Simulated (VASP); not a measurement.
Write the native input for VASP 6.6.1 that does the following.

* Task: single point
* Functional: r2SCAN
* Potentials or basis: VASP PAW PBE potentials, release 64 (Pt, S)
* Cutoff: 520 eV
* k mesh: 6 × 6 × 6
* Occupations: gaussian, width 0.05 eV
* Spin: collinear spin, ferromagnetic start
* Starting moments: [0.5, 0.0] μB
* Further INCAR settings: ALGO = Normal; EDIFF = 1e-07; NBANDS = 19

The structure of PtS lies in POSCAR:

```
PtS
1.0
    0.0000000000      2.8954083300      2.8954083300
    2.8954083300      0.0000000000      2.8954083300
    2.8954083300      2.8954083300      0.0000000000
Pt S
1 1
Direct
    0.0000000000      0.0000000000      0.0000000000
    0.2500000000      0.2500000000      0.2500000000
```

The cell comes from a database or a generator and needn't be the stable form of this composition.

The input as run:

INCAR

```
PREC = Accurate ; ENCUT = 520
EDIFF = 1E-7 ; ISMEAR = 0
SIGMA = 0.05 ; LREAL = F
LASPH = T ; NELM = 80
ALGO = Normal ; ISIF = 2
LWAVE = F ; LCHARG = T
ISPIN = 2 ; MAGMOM = 0.5 0
LORBIT = 11 ; LMAXMIX = 4
METAGGA = R2SCAN ; LMIXTAU = T
LELF = T ; LVHAR = T
NBANDS = 19
```

KPOINTS

```
Automatic mesh
0
Gamma
  6 6 6
```

Potentials or basis: VASP PAW PBE potentials, release 64 (Pt, S).

Launch:

```bash
$ cat potpaw_PBE.64/Pt/POTCAR potpaw_PBE.64/S/POTCAR > POTCAR
$ mpirun -np 1 vasp_std > vasp.out
```

Results of the run:

```json
{"Pressure": "-16.3 GPa", "Band gap on the k mesh": "none (metal or under the smearing width)", "Net moment": "0.00 μB per cell", "Valence electrons inside the program's atomic spheres": "Pt 8.96; S 3.51"}
```

Caveat: so large a pressure means that the cell lies far from this level's equilibrium, or that cutoff or potentials fall short; the potentials were made for another functional, which shifts forces and pressure.

It took 80 s on 1 thread of Intel(R) Xeon(R) Platinum 8559C (Emerald Rapids), with other jobs on the host, peak memory 0.2 GiB.
